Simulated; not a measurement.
# Levels of theory for MgGeSb2 (ordering on zincblende)

All numbers come from a plane-wave code. Note: simulated data, non-magnetic, for a generated structure that need not be the stable one.

The cell is MgGeSb2, ordered on the zincblende lattice (R3m) with 4 atoms a cell; cell and atoms were relaxed with r2SCAN. The symmetry is R3m (No. 160, trigonal); a = 4.474 Å, c = 22.114 Å in the conventional setting, 31.94 Å³ an atom. Mg is surrounded by 4 Sb at 2.71–2.90 Å; Ge is surrounded by 4 Sb at 2.59–2.79 Å; Sb is surrounded by 1 Ge at 2.59 Å and 3 Mg at 2.71 Å; Sb is surrounded by 3 Ge at 2.79 Å and 1 Mg at 2.90 Å.

Band edges at fixed r2SCAN geometry:
```json
{"level": "LDA", "k mesh": "6×6×6", "gap (eV)": "none (overlap 0.61)", "kind": "–", "edges": "–", "least direct gap (eV)": "–", "rough cost": "17 core-seconds"}
{"level": "PBE", "k mesh": "6×6×6", "gap (eV)": "none (overlap 0.57)", "kind": "–", "edges": "–", "least direct gap (eV)": "–", "rough cost": "30 core-seconds"}
{"level": "PBE+SOC", "k mesh": "6×6×6", "gap (eV)": "none (overlap 0.42)", "kind": "–", "edges": "–", "least direct gap (eV)": "–", "rough cost": "120 core-seconds"}
{"level": "r2SCAN", "k mesh": "6×6×6", "gap (eV)": "none (overlap 0.47)", "kind": "–", "edges": "–", "least direct gap (eV)": "–", "rough cost": "40 core-seconds"}
```
All runs use a smearing of 0.02 eV.
Wave cutoffs: 420 eV, 500 eV (r2SCAN).
Costs come from shared machines and give only the order; PBE's includes the band path. The runs had 2 threads of Arm Neoverse V1, on a shared host.

r2SCAN gives no gap: the lowest nominally empty band dips 0.47 eV below the top of the last filled one (its bottom at F, the top at Γ), so the cell is a metal or semimetal at this level. PBE+SOC gives no gap: the lowest nominally empty band dips 0.42 eV below the top of the last filled one (its bottom at F, the top at Γ), so the cell is a metal or semimetal at this level.

No level opens a gap, but no hybrid is among them, and semilocal functionals can close a real gap.

Only the levels marked +SOC include spin-orbit coupling.
